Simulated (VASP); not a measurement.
Crystal: HfTaN3.

```
Hf Ta N
1.0
     2.64384    1.56903    4.85942
    -2.75023    1.54790    4.92514
    -0.07150   -3.18537    4.91418
Hf Ta N
2 2 6
Direct
  0.35696 0.33174 0.40528
  0.59806 0.68619 0.61571
  0.15863 0.13544 0.14722
  0.85371 0.87171 0.84484
  0.41403 0.08411 0.73529
  0.04901 0.77331 0.43550
  0.78306 0.44819 0.00447
  0.56566 0.94889 0.22088
  0.99136 0.20163 0.56353
  0.21589 0.56207 0.93633
```

The cell was built by a generator and needn't be a form met in nature.

- Program: VASP 6.6.1
- Task: relaxation of cell and atoms
- Functional: PBE
- Potentials or basis: VASP PAW PBE potentials, release 64 (Hf_pv, Ta_pv, N)
- Cutoff: 520 eV
- k mesh: 4 × 4 × 4
- Occupations: gaussian, width 0.05 eV
- Spin: no spin polarisation

At the start: pressure 5.2 GPa; volume 12.54 Å³/atom.

Q: Where does the relaxation end?

A: Over 25 steps the energy falls by 334.7 meV/atom and the volume is 12.19 Å³/atom (-2.7 %); space group R-3 (No. 148, to 0.05 Å).

Step by step:
```
step  energy change (eV)  largest force (eV/Å)  pressure (GPa)  volume (Å³)
   1              0.0000               13.4237            5.22       125.35
   2             -0.8638                3.3476           -6.84       132.49
   3             -1.4306                2.7139           -8.78       131.35
   4             -1.7779                2.3245           -9.76       130.52
   5             -2.4440                1.9173           -9.45       127.97
   6             -2.4406                1.9521           -8.38       127.49
   7             -2.4512                1.8873           -9.05       127.76
   8             -2.9277                1.2179           12.36       117.09
   9             -3.0267                1.2504            5.12       120.02
  10             -3.2385                0.8016           -1.28       122.47
  11             -3.2421                0.7575           -0.65       122.18
  12             -3.3017                0.4079            0.13       121.91
  13             -3.3043                0.4695            0.36       121.85
  14             -3.3287                0.2510           -0.30       122.15
  15             -3.3308                0.2546           -0.48       122.26
  16             -3.3396                0.1845            0.42       121.80
  17             -3.3396                0.1751            0.42       121.80
  18             -3.3438                0.1128           -0.28       122.11
  19             -3.3439                0.1170           -0.39       122.15
  20             -3.3454                0.0772            0.28       121.82
  21             -3.3455                0.0621            0.25       121.86
  22             -3.3463                0.0552           -0.06       121.99
  23             -3.3463                0.0546           -0.08       122.00
  24             -3.3467                0.0312           -0.02       121.95
  25             -3.3468                0.0297            0.02       121.94
```

Final structure:
```
Hf Ta N
1.0
     2.69410    1.55185    4.85729
    -2.69175    1.55252    4.85655
     0.00323   -3.10862    4.85892
Hf Ta N
2 2 6
Direct
  0.35480 0.36147 0.34833
  0.64154 0.64778 0.63383
  0.14060 0.14706 0.13306
  0.85611 0.86220 0.84862
  0.43756 0.04927 0.75935
  0.04444 0.77262 0.42973
  0.76722 0.44262 0.03594
  0.56010 0.95901 0.22249
  0.95371 0.23577 0.55213
  0.23028 0.56546 0.94557
```

Time and hardware: the PBE cell relaxation behind this (10 atoms in its input) took 19 min of wall time on 2 MPI ranks of Intel Xeon Platinum 8488C (Sapphire Rapids). The command was `mpirun -np 2 vasp_std > vasp.out`. The host was shared with other jobs, which can slow a run.
